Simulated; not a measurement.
This guess for Si5F is about to be relaxed.

```cif
data_structure
_symmetry_space_group_name_H-M 'I4_1/amd:1'
_symmetry_Int_Tables_number 141
_cell_length_a 6.3579
_cell_length_b 6.3579
_cell_length_c 10.5430
_cell_angle_alpha 90.000
_cell_angle_beta 90.000
_cell_angle_gamma 90.000
_cell_volume 426.17
loop_
_atom_site_label
_atom_site_type_symbol
_atom_site_symmetry_multiplicity
_atom_site_Wyckoff_symbol
_atom_site_fract_x
_atom_site_fract_y
_atom_site_fract_z
_atom_site_occupancy
Si1 Si 16 f 0.67295 0.75000 0.12500 1
Si2 Si 4 b 0.50000 0.50000 0.00000 1
F1 F 4 a 0.00000 0.50000 0.25000 1
```

The calculation used DFT PBE, scalar-relativistic, plane waves, PAW. Cutoff 420 eV, Gaussian smearing, Γ-centred meshes. Cell and atoms relax first on a coarse mesh and then on a finer one. In between, the cell is made exact in the group found at 0.06 Å. In metals the finer mesh still leaves noise of several meV/atom or more. The steps can't lower the symmetry of their start. No spin polarisation in the relaxation; trial moments died out in a coarse test.

A guess keeps its type if space group and coordination stay and the shape of the cell changes little (axis ratios within about 15 %, angles within 6°); the volume may change.

Problem. Does it keep its structure type, or change into something else?

Solution. It doesn't keep its type. The symmetry stays I4_1/amd (No. 141). The volume per atom grows by 1.8 %, from 17.8 to 18.1 Å³. The shortest distance goes from 2.20 Å (Si–Si) to 2.39 Å (Si–Si). The ratio c/a of the conventional cell changes by a factor of 0.83. Counting neighbours within 15 % of an atom's shortest distance, the start has F 8, Si 3/8 and the end F 8, Si 5/8. In detail, at the end Si on a site of symmetry 2 is surrounded by 4 Si at 2.39–2.48 Å, 1 Si at 2.73 Å and 2 F at 2.90 Å; around Si on a site of symmetry -4m2 lie 8 Si at 2.48 Å; around F lie 8 Si at 2.90 Å (long against covalent radii, as for large ions).

```
CELL_PARAMETERS angstrom
-3.39968 3.39968 4.69116
3.39968 -3.39968 4.69116
3.39968 3.39968 -4.69116
ATOMIC_POSITIONS crystal
Si 0.87500 0.82573 0.45073
Si 0.37500 0.42427 0.54927
Si 0.57573 0.62500 0.45073
Si 0.17427 0.12500 0.54927
Si 0.87500 0.42427 0.04927
Si 0.37500 0.82573 0.95073
Si 0.17427 0.62500 0.04927
Si 0.57573 0.12500 0.95073
Si 0.50000 0.50000 0.00000
Si 0.25000 0.75000 0.50000
F 0.75000 0.25000 0.50000
F 0.00000 0.00000 0.00000
```

The last run used an 8×8×8 mesh for its 12-atom cell and Gaussian smearing of 0.10 eV. A structure relaxed within its symmetry needn't be a true minimum.

In counts of neighbours, a slash parts the counts of unlike sites.

Wall-clock times with 12 atoms in the input, where recorded: PBE single point (3 runs), 2.3 to 9.3 s each; PBE cell relaxation (2 runs), 15 to 51 s each. They ran on one thread of AMD EPYC 9R45 (Zen 5). Launch command: `dft run input.yaml --threads 1 --pin off --max-ram 2560MiB --backend cpu --events-out ev --progress --plain --runs-dir out`. Each time covers all that its run computed. The hosts were shared, so the times are rough. The program was a development build.
